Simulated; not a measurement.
**Pt: one run, from forces to fields**

Aim: for Pt, a structure type of another compound, with these elements put in, find its forces and stress, its levels, and how its atoms share the electrons. The atoms and the cell stay fixed.

Program: an electronic-structure code. Level of theory: DFT, r2SCAN, no spin polarisation, plane waves, PAW. These are calculated values, not measurements.

**1. The cell**

Symmetry: R-3m, No. 166, trigonal system. The conventional cell has a = 3.354 Å, b = 3.354 Å, c = 9.401 Å, α = 90.00°, β = 90.00°, γ = 120.00°. Around Pt (site symmetry 3m) lie 3 Pt at 2.23 Å.

Symmetry-reduced, conventional setting; the input below types the cell that was run:

```cif
data_structure
_symmetry_space_group_name_H-M 'R-3m:H'
_symmetry_Int_Tables_number 166
_cell_length_a 3.3544
_cell_length_b 3.3544
_cell_length_c 9.4010
_cell_angle_alpha 90.000
_cell_angle_beta 90.000
_cell_angle_gamma 120.000
_cell_volume 91.61
loop_
_atom_site_label
_atom_site_type_symbol
_atom_site_symmetry_multiplicity
_atom_site_Wyckoff_symbol
_atom_site_fract_x
_atom_site_fract_y
_atom_site_fract_z
_atom_site_occupancy
Pt1 Pt 6 c 0.66667 0.33333 0.10733 1
```

The run starts from a saved solution of this cell (checkpoint.read), perhaps found on another mesh.

**2. The run**

Contents of input.yaml:

```yaml
crystal:
  lattice:
    - [1.527219, -2.986566, 0.0]
    - [2.156598, 2.986566, 0.0]
    - [-1.527219, 1.1028, 2.775507]
  atoms:
    - { symbol: Pt, position: [0.452, 0.678, 0.226] }
    - { symbol: Pt, position: [0.548, 0.322, 0.774] }
  symmetry: { tolerance: 0.0003 }
kpoints:
  mp_grid: { grid: [13, 13, 13], shift: [0, 0, 0] }
magnetization:
  spin_polarized: false
scf:
  occupations: { method: gaussian, width: 0.1164 }
  lower_state_search: "off"
  max_iter: 200
hamiltonian:
  pseudopotentials: { kind: paw }
  xc: r2scan
basis:
  ecutwfc: 500
  fft_grid_basis: typed
output:
  forces: true
  stress: true
  eigenvalues: true
  bader: true
  populations: true
  elf: true
  write_potential: true
  volumetric_format: npy
  dos:
    e_range: [-12, 8]
    de: 0.05
    projected: { site_lists: { Pt: [Pt] } }
checkpoint:
  read: saved_state
```

Started as:

```bash
> dft run input.yaml --threads 1 --pin off --max-ram 2560MiB --backend cpu --events-out ev --progress --plain --runs-dir out
```

What it wrote:

```text
Warning: crystal.lattice misses the space group found at crystal.symmetry.tolerance 3.0e-4 in a digit that the deck types, which is why this is a warning: making the lattice exact moves one of its numbers by a whole unit of that number's last typed decimal, or more. The operation that it misses by the most changes a squared length by the fraction 4.44e-6. The run uses the lattice that is a stretch of the typed one, with no rotation, onto the one that keeps every operation to a double's rounding (on a very oblique basis the stretch itself rounds by more); the deck's lattice vector that moved farthest moved by 3.85e-6 Å. To run the lattice as typed, set crystal.symmetry.tolerance under 2.02e-6, the least fraction by which an operation that the lattice misses changes a squared length (the same key also sets how far an atom may lie from its image, so lowering it can lose operations that the atoms keep only within it), or set crystal.symmetry.detect: false (a key that needs symmetry detection or time reversal refuses this as the deck is read). crystal.lattice made exact, in Å and degrees: [[1.5272194688881489, -2.986569643067386, -1.1607637239829641e-6], [2.1565974364470533, 2.9865690163033993, 7.353719470726023e-7], [-1.5272194688884657, 1.1028024239484648, 2.775504467051967]]. Pasted over the deck's crystal.lattice, beside positions in fractional coordinates, it runs the same cell (given as lengths and angles, that cell in the form's own orientation, a rigid turn of the misfit's size from the one run here, for which a checkpoint.post_process_only pass over this run's state can be refused: where this run relaxes nothing, give such a pass this deck's own crystal.lattice, as typed; behind a relaxation, as crystal.lattice, the state's own cell, identity.cell in its checkpoint.json), and a matrix so pasted ends this notice, except on a very skew basis of the lattice, where the rounding of the pasted numbers themselves can read as a misfit: the cell is then moved again, and that move is told again. The lattice as run is in this notice's lattice.as_run_ang field (Run.prep()["deck_notices"] in Python, the deck_notice line of an events file, deck_notices of dft run --dry-run=json, or deck_notices in record.json in the deck's checkpoint.write directory).
Warning: RAYON_NUM_THREADS=1 ignored (pool sized by the plan → 1); use --threads N
Engine: dft, aarch64-unknown-linux-gnu
Pseudopotentials: kind: paw
Pseudopotential: Pt, paw, valence charge 18, recommended cutoff 500 eV (meta_gga), Pt.paw
Functional definition: r2SCAN
  parameter k0 = 0.174
  parameter k1 = 0.065
  parameter a1 = 4.9479
  exchange = r2scan_x(k0 = k0, k1 = k1, a1 = a1)
  correlation = r2scan_c
Crystal: 2 atoms, lattice volume = 30.536 Å³
Basis set: ecut = 500 eV, 749 PW (Γ), exchange–correlation on 100×108×100 points (64 copies of the dense FFT grid, shifted against one another)
Bands: 22, of which v1, the nominal top of the filled ones, is band 18 counted from 1 (17 counted from 0)
Symmetry: 12 space group operations
Space group: R-3m (ITA 166), of the structure as read, at distance tolerance 9.4e-4 Å
k-points: 231 of 2197
Non-local potential: Pt, projectors of the file, l = 0: 3, l = 1: 2, l = 2: 2, l = 3: 1
PAW form: soft (Blöchl's): semilocal exchange-correlation on the pseudo side does not see the compensation charge
PAW frozen core: Pt, regenerated for the run's functional (the file was generated under x = pbe(κ = 0.804, μ = 0.2195149727645171), c = pbe(β = 0.06672455060314922))
PAW one-centre angular grid: Pt, 590 points (default); XC on 160 Gauss nodes
Initial density: read from a saved state, or passed on in memory by an earlier SCF of this step, an earlier step, the calling program or the single point that the run made first
Initial wavefunctions: pseudopotential atomic-orbital guess
Functional: x = r2scan, c = r2scan; τ floored in thin density (d = 2e-4 eV/Å³)
iter 1 solved again at ethr=2.14e-6 eV; its pass at ethr=3.10e-3 eV (dr2=7.72e-4 eV) is discarded
SCF iter   1: F=-25070.054499 eV  HF=-25070.049691 eV  |F-HF|=4.81e-3  |Δ(HF+E_count)|=         —  Δρ=2.09e-3  dr2=6.35e-4  dr2_τ=2.51e-3  ethr=2.14e-6  ⟨swp⟩=2.8  Hψ=35060  notcnv=0
preconditioner: auto → Kerker (q_TF=auto, 2.804 Å⁻¹)  [metal: Δε(μ)=0.007 eV  Ē_g=10.225 eV  σ=0.116 eV  W_gap=0.03  n_scr=14 (ndim 8)  ℏωp=30.1 eV  f_vac=0.000  D(μ)=1.99/eV (n_scr^D=14)]
SCF iter   2: F=-25070.055061 eV  HF=-25070.054874 eV  |F-HF|=1.88e-4  |Δ(HF+E_count)|=   5.18e-3  Δρ=1.12e-3  dr2=1.92e-4  dr2_τ=5.42e-5  ethr=1.76e-6  ⟨swp⟩=2.1  Hψ=10163  notcnv=0
SCF iter   3: F=-25070.055132 eV  HF=-25070.055122 eV  |F-HF|=1.00e-5  |Δ(HF+E_count)|=   2.48e-4  Δρ=1.92e-4  dr2=7.71e-6  dr2_τ=1.18e-6  ethr=5.34e-7  ⟨swp⟩=2.0  Hψ=8346  notcnv=0
SCF iter   4: F=-25070.055130 eV  HF=-25070.055129 eV  |F-HF|=1.39e-6  |Δ(HF+E_count)|=   7.03e-6  Δρ=5.16e-5  dr2=7.55e-7  dr2_τ=1.04e-7  ethr=2.14e-8  ⟨swp⟩=2.0  Hψ=7404  notcnv=0
SCF iter   5: F=-25070.055130 eV  HF=-25070.055130 eV  |F-HF|=5.22e-8  |Δ(HF+E_count)|=   1.51e-6  Δρ=1.62e-5  dr2=4.71e-8  dr2_τ=6.86e-9  ethr=2.78e-10  ⟨swp⟩=9.2  Hψ=35435  notcnv=0
SCF 1 converged in 5 iterations: F = -25070.055130 eV  dr2 = 4.71e-8
SCF converged after 5 iterations
Free energy (F): -25070.055130 eV
Harris-Foulkes:  -25070.055130 eV  (|F-HF|=5.22e-8)
Internal energy: -25070.041698 eV  (E = F + TS)
E sigma→0 (E₀):  -25070.048414 eV
Entropy (-TS):   -0.013432 eV (-6.716 meV/atom)
Fermi energy:    23.149996 eV
--- Per-component energies (eV) ---
  E_band       = -319.397610
  E_kinetic    = 1295.413117
  E_local      = -3308.228617  (includes V_loc(G=0)·N_el)
  E_nonlocal   = 407.337565
  E_hartree    = 1263.901282
  E_xc         = -505.715077
  E_vxc        = -682.840023  (∫ρ·V_xc dr)
  E_paw        = -18963.830009  (= ΣΔE_a)
  E_vpaw       = -602.376499  (= ΣTr[D̂ρ^β])
  E_aug_tail   = 0.000313  (compensation charges beyond the density's cutoff)
  E_vtau       = 43.501735  (kinetic-family band-sum trace: ∫τ·v_τ [+ j·A + Jᵃ·Aᵃ] dr)
  E_ewald      = -5258.457283
  E_core_change = -0.462989  (= ΣΔE_core)
  E_smearing   = -0.013432  (= −TS)
  E_closure    = 0.000000  (closes the sum)
  Σ components = -25070.055130   (vs F -25070.055130, Δ=0.00e0)
--- Forces (eV/Å), atoms counted from 1 ---
  atom   1  Pt     8.70496873     4.45139267     3.02121333
  atom   2  Pt    -8.70496873    -4.45139267    -3.02121333
  max |Σ_I F_I| component: 4.44e-16 eV/Å
--- Stress (GPa, compression-positive) ---
       64.919247     -15.894463     -10.787762
      -15.894463      87.874007      -5.516455
      -10.787762      -5.516455      92.257752
  P = ⅓ Tr σ = 81.6837 GPa (816.837 kbar)
--- Band table (eV; the first three rows and the last of 231) ---
  k-point 0: bands = ["-78.1043", "-77.7698", "-32.2190", "-32.2190", "-31.9580", "-31.2496", "-31.1466", "-31.1466", "12.6698", "15.3204", "15.3204", "15.9607", "15.9607", "16.0821", "21.4809", "23.2973", "23.2973", "25.2043", "25.2043", "33.7222", "34.2651", "36.5668"]
  k-point 1: bands = ["-78.0999", "-77.7742", "-32.2228", "-32.2226", "-31.9634", "-31.2469", "-31.1451", "-31.1440", "12.8366", "15.2826", "15.3604", "15.9688", "16.1004", "16.2534", "21.4045", "23.1494", "23.1714", "25.0438", "25.0596", "33.7016", "34.2811", "35.6151"]
  k-point 2: bands = ["-78.0869", "-77.7870", "-32.2333", "-32.2328", "-31.9778", "-31.2424", "-31.1383", "-31.1369", "13.3275", "15.2692", "15.5116", "15.9901", "16.4776", "16.6741", "21.1112", "22.7106", "22.8559", "24.6573", "24.6749", "32.5843", "33.8736", "35.3150"]
  k-point 230: bands = ["-77.9516", "-77.9206", "-32.4085", "-32.2398", "-32.1905", "-31.1149", "-31.0918", "-30.9930", "15.5590", "16.2811", "17.1510", "17.5258", "17.8541", "18.1445", "19.7053", "21.2522", "21.4017", "23.1710", "24.4449", "24.8167", "29.2029", "31.9583"]
--- Löwdin populations: 2 sites ---
  site symbol       q [e]
     0     Pt     17.8601
     1     Pt     17.8601
  spilling = 0.007772 (of n_electrons = 36.000000)
--- Bader charges: 2 sites ---
  site symbol  charge [e]  shift [e]
     0     Pt      0.0000     0.0000
     1     Pt      0.0000     0.0000
  estimated error of the sums over rays = 2.5e-4 e
```

Run time: 82 s. Hardware: 1 thread of Arm Neoverse N1, shared host; peak memory 0.48 GiB.

**3. Forces on the atoms, stress on the cell**

The largest forces, with each atom's nearest neighbour:

```csv
atom,force (eV/Å),nearest,distance (Å),direction
Pt1,10.233,Pt2,2.23,(others are as near)
Pt2,10.233,Pt1,2.23,(others are as near)
```

Diagonalising the stress gives 53.05, 96.00, 96.00 GPa, so P = 81.68 GPa (positive in compression).

**4. States by energy**

Counts of states in windows (eV from the Fermi level; tetrahedra), total and projected:

```csv
from,to,total,Pt s,Pt d
-4.5,-4.0,0.70,0.04,0.65
-4.0,-3.5,0.71,0.03,0.66
-3.5,-3.0,0.58,0.04,0.53
-3.0,-2.5,1.00,0.10,0.87
-2.5,-2.0,0.97,0.05,0.90
-2.0,-1.5,0.95,0.04,0.89
-1.5,-1.0,1.18,0.06,1.07
-1.0,-0.5,1.40,0.09,1.27
-0.5,0.0,1.24,0.12,1.06
0.0,0.5,0.71,0.09,0.57
0.5,1.0,0.64,0.10,0.48
1.0,1.5,0.56,0.09,0.40
1.5,2.0,0.43,0.08,0.30
2.0,2.5,0.20,0.09,0.05
2.5,3.0,0.23,0.09,0.04
3.0,3.5,0.20,0.09,0.04
```

**5. Charges**

Gathered by element (positive charge: electrons given up): Löwdin charges also hold the electrons that the projection spills.

```csv
element,atoms,Bader charge (e),Bader volume (Å³),Löwdin charge (e)
Pt,2,0.00,15.3,+0.14
```

The Löwdin projection spills 0.8 % of the electrons and depends on the orbitals chosen; where it disagrees with Bader's partition, neither is an observable.

**6. Fields in real space**

Maps in the plane spanned by a and c at height 0.678 along b (axes of the input's cell), one cell: a runs left to right (10 points from zero), c bottom to top (10 points), 120° apart. Near the nuclei they are pseudo-fields.

Valence density. Ten steps from '0' (0.12 e/Å³) to '9' (11.60 e/Å³), finer at the low end (step k begins (100^(k/10) - 1)/99 of the way up):
```
2344432332
2122122322
1000122321
0000133321
0002456531
0024788741
1147999731
2369998521
2479986322
3467753322
```

ELF. Ten even steps from '0' (0.11) to '9' (0.69):
```
3334332222
2111222222
1000122222
0000233321
0001356521
0014899731
1138999721
2369999522
3479996322
3468853222
```

Atoms within 0.2 Å of the plane, in fractions of a and c: Pt at (0.45, 0.23).

At the density minimum on some short contacts:

```csv
contact,length (Å),minimum at (fraction),density (e/Å³),ELF
Pt1–Pt2,2.235,0.50,1.060,0.34
```

```
fraction  Pt1–Pt2
     0.2     7.67
     0.3     3.83
     0.4     1.56
     0.5     1.06
     0.6     1.56
     0.7     3.83
     0.8     7.67
```

(Smooth valence density in e/Å³ at fractions of each contact.)

**7. Summary of results**

```
                                                 quantity                value
                                            largest force    10.233 eV/Å on Pt
                                                 pressure             81.7 GPa
                                                character                metal
density of states, mean within 0.25 eV of the Fermi level  1.9 per eV per cell
```

Bands cross the Fermi level: a metal; within 0.25 eV of the Fermi level the density of states averages 1.9 per eV per cell, mostly Pt d (82 %) and Pt s (12 %). Forces reach 10.2 eV/Å, so the geometry is far from rest and the levels are not those of the relaxed cell. At 81.7 GPa the cell is compressed and would expand, and unequal principal stresses would change its shape. The atoms are not at rest: the largest force, 10.23 eV/Å, acts on Pt. The geometry is far from any minimum; its shortest contact is 2.23 Å.

Keep in mind: atoms or cell far from equilibrium.
